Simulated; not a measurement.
**A trial form of Si6B**

All numbers below come from DFT PBE, scalar-relativistic, plane waves, PAW. Cutoff 420 eV, Gaussian smearing, Γ-centred meshes. Cell and atoms relax first on a coarse mesh, the cell is then made exact in the group found at 0.06 to 0.08 Å, and last on a converged mesh; the steps can't lower the symmetry of their start. No spin polarisation.

The guess for Si6B was made by a generator: random cell by space group and Wyckoff sites (P-4, No. 81). Lengths were set from tabulated atomic sizes, so they are only a guess.

```cif
data_structure
_symmetry_space_group_name_H-M 'P 1'
_symmetry_Int_Tables_number 1
_cell_length_a 4.1175
_cell_length_b 4.1175
_cell_length_c 5.7479
_cell_angle_alpha 90.000
_cell_angle_beta 90.000
_cell_angle_gamma 90.000
_cell_volume 97.45
loop_
_atom_site_label
_atom_site_type_symbol
_atom_site_fract_x
_atom_site_fract_y
_atom_site_fract_z
_atom_site_occupancy
Si1 Si 0.16791 0.33578 0.40802 1
Si2 Si 0.83209 0.66422 0.40802 1
Si3 Si 0.33578 0.83209 0.59198 1
Si4 Si 0.66422 0.16791 0.59198 1
Si5 Si 0.50000 0.50000 0.00000 1
Si6 Si 0.00000 0.00000 0.00000 1
B1 B 0.00000 0.00000 0.50000 1
```

The zero of energy is the elements' standard structures at the same level; no fitted shifts are applied.

Question: Which structure results?

Answer: The symmetry stays P-4 (No. 81). The volume per atom grows by 24.0 %, from 13.9 to 17.3 Å³. The shortest distance goes from 1.63 Å (Si–B) to 2.11 Å (Si–B). The ratio c/a of the conventional cell changes by a factor of 0.64. Conventional cell: a = 5.132 Å, c = 4.590 Å. Si on a site of symmetry 1 is surrounded by 1 B at 2.11 Å and 3 Si at 2.34–2.39 Å; Si on a site of symmetry -4 is surrounded by 4 Si at 2.39 Å; Si on a second site of symmetry -4 is surrounded by 2 B at 2.29 Å and 4 Si at 2.38 Å; B is surrounded by 4 Si at 2.11 Å and 2 Si at 2.29 Å.

```
CELL_PARAMETERS angstrom
5.13189 0.00000 0.00000
0.00000 5.13189 0.00000
0.00000 0.00000 4.58972
ATOMIC_POSITIONS crystal
Si 0.15931 0.33717 0.30658
Si 0.84069 0.66283 0.30658
Si 0.33717 0.84069 0.69342
Si 0.66283 0.15931 0.69342
Si 0.50000 0.50000 0.00000
Si 0.00000 0.00000 0.00000
B 0.00000 0.00000 0.50000
```

Question: Give its energy and gap.

Answer:

| Quantity | Value |
| --- | --- |
| Energy over the elements | +0.43 eV/atom |
| Gap on the 6×6×8 mesh of the 7-atom cell | 0 eV (a metal) |

The separate elements lie lower, so it is unstable against them.

The last run used Gaussian smearing of 0.10 eV. The cell is a metal run without spin; a magnetic state may lie lower. A structure relaxed within its symmetry needn't be a true minimum. Another cell of the same search, in R-3, lies 300 meV/atom lower, so this cell isn't the stable form at this level.

Cost: 3 of the runs behind this (PBE cell relaxation; inputs of 7 to 14 atoms) needed 17 to 41 s of wall time each, on one thread of AMD EPYC 9R45 (Zen 5). Launch command: `dft run input.yaml --threads 1 --pin off --max-ram 2560MiB --backend cpu --events-out ev --progress --plain --runs-dir out`. The hosts were shared with other jobs. The program was a development build.
